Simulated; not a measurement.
These are results of DFT PBE, scalar-relativistic, plane waves, PAW, not measurements. The screen uses 420 eV, coarse Γ-centred meshes (up to 0.6 Å⁻¹ on the start cell), Gaussian smearing of 0.2 eV, tolerances of 0.08 eV/Å and 0.8 GPa and 16 steps at most, with the symmetry of each start kept. No spin polarisation. Energies are free energies per atom, good to about 0.1 eV/atom between metallic cells, end volumes are rough, and groups of ends are read at 0.1 Å.

Two trial cells of ScW, not yet relaxed:

A.

```xyz
2
Lattice="3.1257 0.0000 0.0000 0.0000 3.1257 0.0000 0.0000 0.0000 3.8624" Properties=species:S:1:pos:R:3 pbc="T T T"
Sc    1.5629    1.5629    1.9312
W     0.0000    0.0000    0.0000
```

B.

```xyz
2
Lattice="2.5201 0.0000 0.0000 0.0000 4.8503 0.0000 0.0000 0.0000 2.6470" Properties=species:S:1:pos:R:3 pbc="T T T"
Sc    0.0000    0.0000    0.0000
W     0.0000    2.4252    1.9853
```

Problem. Which is lower as given, and which after relaxing?

Solution. As given, A is lower by 0.76 eV/atom. Relaxed, A is lower by 0.46 eV/atom, so the order holds. A goes from P4/mmm at 18.9 Å³/atom to P4/mmm at 18.4 Å³/atom and gains 0.27 eV/atom. B goes from Pmm2 at 16.2 Å³/atom to Pmmm at 19.2 Å³/atom and gains 0.58 eV/atom. The closest pair in A goes from Sc–W at 2.94 Å to Sc–Sc and W–W at 2.77 Å. The closest pair in B goes from Sc–W at 2.51 Å to Sc–Sc and W–W at 2.73 Å. At the end: counting all near atoms (those within 1.25 times the shortest distance at each site; a plus sign parts nearer from farther groups), A has Sc 4+8, W 4+8 and B has Sc 8, W 8. The lowest end among all the guesses of this search lies 0.21 eV/atom under the better of the two.

These runs have no spin–orbit coupling, which can matter for W.

Time and hardware: of two of the runs behind this (PBE cell relaxation; inputs of 2 atoms), the shorter took 12 s of wall time and the longer 21 s, on one thread of Intel Xeon at 2.7 GHz. Launch command: `dft run input.yaml --threads 1 --pin off --max-ram 2560MiB --backend cpu --events-out ev --progress --plain --runs-dir out`. The hosts were shared, so the times are rough. The program was a development build.
